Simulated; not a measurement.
All numbers below come from DFT PBE, scalar-relativistic, plane waves, PAW. Settings: cutoff 420 eV, Γ-centred meshes spaced at most about 0.3 Å⁻¹, and about 0.25 Å⁻¹ or finer for metals (2π included), Gaussian smearing. No spin polarisation.

These are static total energies at zero pressure.

Two relaxed structures of ZrTi₃Ge₈:

A.

Space group C222 (No. 21). a = 5.131 Å, b = 8.775 Å, c = 8.931 Å, α = 90.00°, β = 90.00°, γ = 90.00°
```csv
atom,site,symmetry,x,y,z
Zr,2c,222,0.5000,0.0000,0.5000
Ti,2a,222,0.0000,0.0000,0.0000
Ti,4k,..2,0.2500,0.7500,0.2489
Ge,4h,.2.,0.5000,0.6663,0.5000
Ge,4g,.2.,0.5000,0.1694,0.0000
Ge,8l,1,0.7536,0.0831,0.7557
```

B.

Space group Amm2 (No. 38). a = 7.475 Å, b = 3.735 Å, c = 14.560 Å, α = 90.00°, β = 90.00°, γ = 90.00°
| atom | site | symmetry | x | y | z |
| --- | --- | --- | --- | --- | --- |
| Zr | 2b | mm2 | 0.5000 | 0.5000 | 0.3959 |
| Ti | 4c | .m. | 0.2489 | 0.0000 | 0.1046 |
| Ti | 2a | mm2 | 0.0000 | 0.5000 | 0.3927 |
| Ge | 4c | .m. | 0.2477 | 0.5000 | 0.2471 |
| Ge | 2a | mm2 | 0.0000 | 0.0000 | 0.2501 |
| Ge | 2b | mm2 | 0.5000 | 0.0000 | 0.2455 |
| Ge | 4c | .m. | 0.2405 | 0.0000 | 0.4408 |
| Ge | 2a | mm2 | 0.0000 | 0.5000 | 0.0670 |
| Ge | 2b | mm2 | 0.5000 | 0.5000 | 0.0637 |

Question: Which would you expect to be lower, and how large is the difference?

Answer: B is lower, by 11 meV/atom. A has space group C222 (No. 21), 16.8 Å³/atom and no gap on its mesh; B has space group Amm2 (No. 38), 16.9 Å³/atom and no gap. Counting Ge atoms around Ti and Zr (those within 1.25 times the shortest such distance or 1.15 times the sum of covalent radii, 1.27 where that leaves under three; a plus sign parts nearer from farther groups; a slash parts the counts of unlike sites), A has Zr 10, Ti 10/4+6 and B has Zr 10, Ti 10/8+2. B holds Ge–Ge nets (shortest 2.57 Å); in A the shortest Ge–Ge distance is 2.65 Å, near bonding range too. In A, around Zr lie 4 Ge at 2.73 Å, 6 Ge at 2.93–2.95 Å and 4 Ti at 3.39 Å; around Ti on a site of symmetry 222 lie 4 Ge at 2.62 Å, 6 Ge at 2.90–2.96 Å and 4 Ti at 3.38 Å; Ge on a site of symmetry 2 is surrounded by 2 Ti at 2.69 Å, 2 Ge at 2.71 Å, 3 Ge at 2.92–2.96 Å, 3 Zr at 2.93–2.95 Å and 4 Ge at 3.41–3.43 Å; 3 more sites not described. In B, Zr is surrounded by 8 Ge at 2.77–2.88 Å, 2 Ge at 3.07 Å, 4 Ti at 3.57–3.74 Å and 2 Zr at 3.74 Å; Ti on a site of symmetry m has 8 Ge at 2.69–2.82 Å, 2 Ge at 3.03 Å and 1 Zr at 3.57 Å; Ge on a site of symmetry m has 4 Ge at 2.63–2.65 Å, 3 Ti at 2.79–2.81 Å, 1 Zr at 2.87 Å and 4 Ge at 3.21–3.38 Å; 6 more sites not described. Both come from invented guesses. Shaken at random and relaxed again, A came back. Shaken at random and relaxed again, B came back.

The k mesh leaves some 4 meV/atom of noise in the energy of each metallic cell.
